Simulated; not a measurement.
An input:

```yaml
crystal:
  lattice:
    - [-1.8903495994, 1.8903495994, 1.8903495994]
    - [1.8903495994, -1.8903495994, 1.8903495994]
    - [1.8903495994, 1.8903495994, -1.8903495994]
  atoms:
    - { symbol: Sb, position: [0.0, 0.0, 0.0] }
hamiltonian:
  xc: pbesol
  pseudopotentials:
    kind: paw
    paw:
      Sb: "pseudopotentials/Sb.paw"
basis:
  ecutwfc: 420
  fft_grid_basis: typed
kpoints:
  mp_grid: { grid: [13, 13, 13], shift: [0, 0, 0] }
magnetization:
  spin_polarized: false
scf:
  occupations: { method: fermi_dirac, width: 0.1 }
  lower_state_search: "off"
output:
  stress: true
  write_density: true
  write_potential: true
  elf: true
  volumetric_format: npy
```

Terminal output

```
Warning: the record states the generating functional pbe (its physics header spells it `PBE`), which answers neither for hamiltonian.xc's functional nor for the pbesol family's — results may be inconsistent (PPs are generated against a specific XC)
Engine: dft, x86_64-unknown-linux-gnu
Pseudopotentials: kind: paw
Pseudopotential: Sb, paw, valence charge 15, recommended cutoff 420 eV (normal) 
Functional definition: PBEsol
  exchange = pbesol_x
  correlation = pbesol_c
Crystal: 1 atoms, lattice volume = 27.020 Å³
Basis set: ecut = 420 eV, 531 PW (Γ)
Bands: 12, of which v1, the nominal top of the filled ones, is band 8 counted from 1 (7 counted from 0)
Symmetry: 48 space group operations
Space group: Im-3m (ITA 229), of the structure as read, at distance tolerance 3.0e-5 Å
k-points: 84 of 2197
Non-local potential: Sb, projectors of the file, l = 0: 2, l = 1: 2, l = 2: 2, l = 3: 2
PAW form: soft (Blöchl's): semilocal exchange-correlation on the pseudo side does not see the compensation charge
PAW frozen core: Sb, regenerated for the run's functional, and the local potential with it (the file was generated under x = pbe(κ = 0.804, μ = 0.2195149727645171), c = pbe(β = 0.06672455060314922))
PAW one-centre angular grid: Sb, 590 points (default); XC on 64 Gauss nodes
Initial density: superposition of atomic densities (neutral atoms: chi_scale 0, normalization atom), corrected by the library's trained network
Initial wavefunctions: pseudopotential atomic-orbital guess
Functional: x = pbesol(κ = 0.804, μ = 0.12345679012345678), c = pbesol(β = 0.046)
SCF iter   1: F=—  HF=-6407.910635 eV  |F-HF|=—  |Δ(HF+E_count)|=         —  Δρ=2.32e-3  dr2=6.88e-4  ethr=1.77e-3  ⟨swp⟩=5.1  Hψ=5867  notcnv=0
SCF iter   2: F=—  HF=-6407.909704 eV  |F-HF|=—  |Δ(HF+E_count)|=   9.31e-4  Δρ=1.44e-3  dr2=3.22e-4  ethr=4.58e-6  ⟨swp⟩=2.7  Hψ=2272  notcnv=0
SCF iter   3: F=—  HF=-6407.909640 eV  |F-HF|=—  |Δ(HF+E_count)|=   6.41e-5  Δρ=5.85e-4  dr2=4.64e-5  ethr=2.15e-6  ⟨swp⟩=2.0  Hψ=1626  notcnv=0
SCF iter   4: F=—  HF=-6407.909588 eV  |F-HF|=—  |Δ(HF+E_count)|=   5.16e-5  Δρ=8.40e-5  dr2=1.63e-6  ethr=3.09e-7  ⟨swp⟩=2.0  Hψ=1626  notcnv=0
SCF iter   5: F=—  HF=-6407.909589 eV  |F-HF|=—  |Δ(HF+E_count)|=   3.58e-7  Δρ=5.67e-5  dr2=1.04e-6  ethr=1.09e-8  ⟨swp⟩=2.0  Hψ=1591  notcnv=0
SCF iter   6: F=—  HF=-6407.909588 eV  |F-HF|=—  |Δ(HF+E_count)|=   3.17e-7  Δρ=3.07e-5  dr2=2.48e-7  ethr=6.91e-9  ⟨swp⟩=1.2  Hψ=1093  notcnv=0
SCF iter   7: F=-6407.909588 eV  HF=-6407.909588 eV  |F-HF|=3.03e-8  |Δ(HF+E_count)|=   1.43e-7  Δρ=9.99e-6  dr2=2.23e-8  ethr=6.67e-10  ⟨swp⟩=9.0  Hψ=6277  notcnv=0
SCF 1 converged in 7 iterations: F = -6407.909588 eV  dr2 = 2.23e-8
SCF converged after 7 iterations
Free energy (F): -6407.909588 eV
Harris-Foulkes:  -6407.909588 eV  (|F-HF|=3.03e-8)
Internal energy: -6407.885620 eV  (E = F + TS)
E sigma→0 (E₀):  -6407.897604 eV
Entropy (-TS):   -0.023968 eV (-23.968 meV/atom)
Fermi energy:    11.339008 eV
--- Per-component energies (eV) ---
  E_band       = -146.558524
  E_kinetic    = 206.882644
  E_local      = -1437.978121  (includes V_loc(G=0)·N_el)
  E_nonlocal   = 363.434680
  E_hartree    = 655.194534
  E_xc         = -137.563157
  E_vxc        = -96.685693  (∫ρ·V_xc dr)
  E_paw        = -4498.843413  (= ΣΔE_a)
  E_vpaw       = -492.608793  (= ΣTr[D̂ρ^β])
  E_aug_tail   = -0.000002  (compensation charges beyond the density's cutoff)
  E_ewald      = -1559.344643
  E_core_change = 0.331857  (= ΣΔE_core)
  E_smearing   = -0.023968  (= −TS)
  E_closure    = -0.000000  (closes the sum)
  Σ components = -6407.909588   (vs F -6407.909588, Δ=0.00e0)
--- Stress (GPa, compression-positive) ---
       -2.592731       0.000000       0.000000
        0.000000      -2.592731       0.000000
        0.000000      -0.000000      -2.592731
  P = ⅓ Tr σ = -2.5927 GPa (-25.927 kbar)
--- Band table (eV; the first three rows and the last of 84) ---
  k-point 0: bands = ["-17.7709", "-17.7709", "-17.7709", "-17.7009", "-17.7009", "-1.4377", "16.8406", "16.8406", "16.8406", "22.6347", "22.6347", "22.6347"]
  k-point 1: bands = ["-17.7721", "-17.7686", "-17.7643", "-17.7024", "-17.7013", "-1.3141", "15.8882", "16.4459", "16.7367", "21.4233", "21.5952", "22.7194"]
  k-point 2: bands = ["-17.7753", "-17.7625", "-17.7460", "-17.7059", "-17.7021", "-0.9447", "13.8496", "15.5907", "16.4438", "20.1810", "20.5709", "22.4740"]
  k-point 83: bands = ["-17.7716", "-17.7705", "-17.6668", "-17.6668", "-17.6664", "5.5415", "9.3685", "9.4750", "9.4750", "14.4314", "14.7982", "28.3127"]
```

Launched by

```sh
dft run input.yaml --threads 2 --pin off --max-ram 5120MiB --backend cpu --events-out ev --progress --plain --runs-dir out
```

On 2 threads of AMD EPYC 9R45 (Zen 5) (shared host) this took about 0.74 s of wall time and 1.1 s of CPU time.
